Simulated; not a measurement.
## Pressure against volume in B₅P

The cell was found from a proposed guess, not taken from experiment.

These are results of DFT PBE, scalar-relativistic, plane waves, PAW, not measurements. Plane waves to 420 eV, a 6×6×6 mesh through Γ for the 6-atom cell and 0.02 eV Gaussian smearing; no spin polarisation.

```
B P
1.0
     4.27935    0.00000    0.00000
     0.00000    4.27935    0.00000
     0.00000    0.00000    4.41582
B P
5 1
Direct
  0.50000 0.50000 0.20927
  0.50000 0.19456 0.45500
  0.19456 0.50000 0.45500
  0.50000 0.80544 0.45500
  0.80544 0.50000 0.45500
  0.50000 0.50000 0.78073
```

The cell was set to several volumes, with shape and atoms relaxed at each where symmetry leaves them free. Pressure is positive in compression, and energies count from the lowest row.

```csv
row,V (Å³/atom),P (GPa),ΔE (meV/atom),gap on mesh (eV)
1,11.860,18.99,86.8,0.58
2,12.265,13.18,46.4,0.66
3,12.669,?,?,?
4,13.073,3.79,4.7,0.81
5,13.478,0.00,0.0,0.88
6,13.882,-3.27,4.2,0.95
7,14.286,-6.10,16.1,1.02
8,14.825,-9.27,42.2,1.11
```

**Question.** Find B = −V·ΔP/ΔV from rows 4 and 6 and from rows 1 and 2, and from the two its slope B′ and its value B0 at zero pressure.

**Answer.** Rows 4 and 6 give −(13.073 + 13.882)/2 × (-3.27 − (3.79))/(13.882 − 13.073) = 117.6 GPa at a mean pressure of 0.26 GPa. Rows 1 and 2 give −(11.860 + 12.265)/2 × (13.18 − (18.99))/(12.265 − 11.860) = 173.0 GPa at a mean pressure of 16.09 GPa. So B′ = (173.0 − 117.6)/(16.09 − (0.26)) = 3.50 and B0 = 117.6 − 3.50 × (0.26) = 116.7 GPa. A third-order Birch–Murnaghan fit to all the energies gives B0 = 117.0 GPa and B′ = 3.8.

**Question.** Estimate the pressure and energy of row 3.

**Answer.** From row 5, V0 = 13.478 × (1 + (0.00)/116.7) = 13.478 Å³/atom. Murnaghan's form P = (B0/B′)·[(V0/V)^B′ − 1] gives (116.7/3.50) × [(13.478/12.669)^3.50 − 1] = 8.07 GPa; the computed pressure is 8.15 GPa, so the estimate is off by -0.08 GPa. The work of compression from row 4, with the mean of the two pressures, gives ΔE = 4.7 + (8.07 + 3.79)/2 × (13.073 − 12.669)/160.2 × 1000 = 19.7 meV/atom (1 eV/Å³ = 160.2 GPa); the computed value is 19.6 meV/atom.

**Question.** Fit the gap against pressure through the other rows and estimate it at the computed pressure of row 3.

**Answer.** Over the 7 rows the mean pressure is 2.4743 GPa and the mean gap is 0.859 eV. The sums of products of deviations are S_xx = 639.7 and S_xy = -11.71, so the slope is -11.71/639.7 = -0.01831 (r = -0.99, rms misfit 0.02 eV). At 8.15 GPa the line gives 0.859 + (-0.01831) × (8.15 − 2.4743) = 0.76 eV. The computed value is 0.74 eV, so the line is off by +0.02 eV, no more than the largest miss among the fitted rows (0.04 eV).

Kohn–Sham gaps at this level usually fall short of measured ones. All volumes keep the k mesh of the relaxed cell. A later test with randomly moved atoms came back to the same energy, though modes that don't fit the test's cell weren't probed.

Wall time of the runs with 6 atoms in the input, where recorded: PBE cell relaxation (2 runs), 29 to 38 s each; PBE fixed-volume relaxation (7 runs), 34 to 50 s each. They ran on one thread of Intel Xeon at 2.5 GHz (Skylake/Cascade Lake). Launch command: `dft run input.yaml --threads 1 --pin off --max-ram 2560MiB --backend cpu --events-out ev --progress --plain --runs-dir out`. Each time covers all that its run computed. The hosts were shared, so the times are rough. The program was a development build.
